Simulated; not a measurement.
A free-standing honeycomb monolayer of CaO was relaxed with 5 functionals, cell and atoms free, the symmetry of the start kept (meshes: PBE 12×12×1, r2SCAN 12×12×1, PBEsol 12×12×1, LDA 12×12×1, HSE06 6×6×1). No spin polarisation and no zero-point or thermal motion; the cell was built from a prototype and may be hypothetical.

The PBEsol result:
```yaml
crystal:
  lattice:
    - [3.73664, 0.00000, 0.00000]
    - [-1.86832, 3.23602, 0.00000]
    - [0.00000, 0.00000, 24.60000]
  atoms:
    - { symbol: Ca, position: [0.33333, 0.66667, 0.33333] }
    - { symbol: O, position: [0.66667, 0.33333, 0.33333] }
```
Periodic in the plane only; c spans the vacuum.

The sheet's in-plane cell has a = 3.737 Å, b = 3.737 Å (γ = 120.0°), and its outermost atoms lie 0.00 Å apart along the normal. Ca has 3 O at 2.16 Å; O has 3 Ca at 2.16 Å.

**Question.** What lattice does HSE06 give?

**Answer.** a = 3.755 Å; the area differs by +1.0 % from PBEsol's. Ca has 3 O at 2.17 Å; O has 3 Ca at 2.17 Å.

**Question.** What lattice does LDA give?

**Answer.** a = 3.699 Å; the area differs by -2.0 % from PBEsol's. Ca is surrounded by 3 O at 2.14 Å; O is surrounded by 3 Ca at 2.14 Å.

**Question.** Held at the r2SCAN cell, what mean stress do LDA and PBE find, and does its sign point to their own minimum?

**Answer.** Yes. LDA -1.64 N/m, and its relaxed area is -3.3 % from r2SCAN's; PBE +0.35 N/m, and its relaxed area is +0.7 % from r2SCAN's. Compression counts positive, so a positive stress asks for a larger cell.

Run times: 7 timed runs behind this (inputs of 2 atoms) took 3.5 to 49 s of wall time each (median 5.6 s), on 2 threads of AMD EPYC 7R13 (Zen 3), plus one NVIDIA H100 GPU for 5 of the runs. Among them: LDA single point, 3.5 s on 2 threads; HSE06 relaxation, 49 s on one NVIDIA H100 GPU, with 2 threads. Each time covers all that its run computed. The hosts were shared with other jobs. The program was a development build.
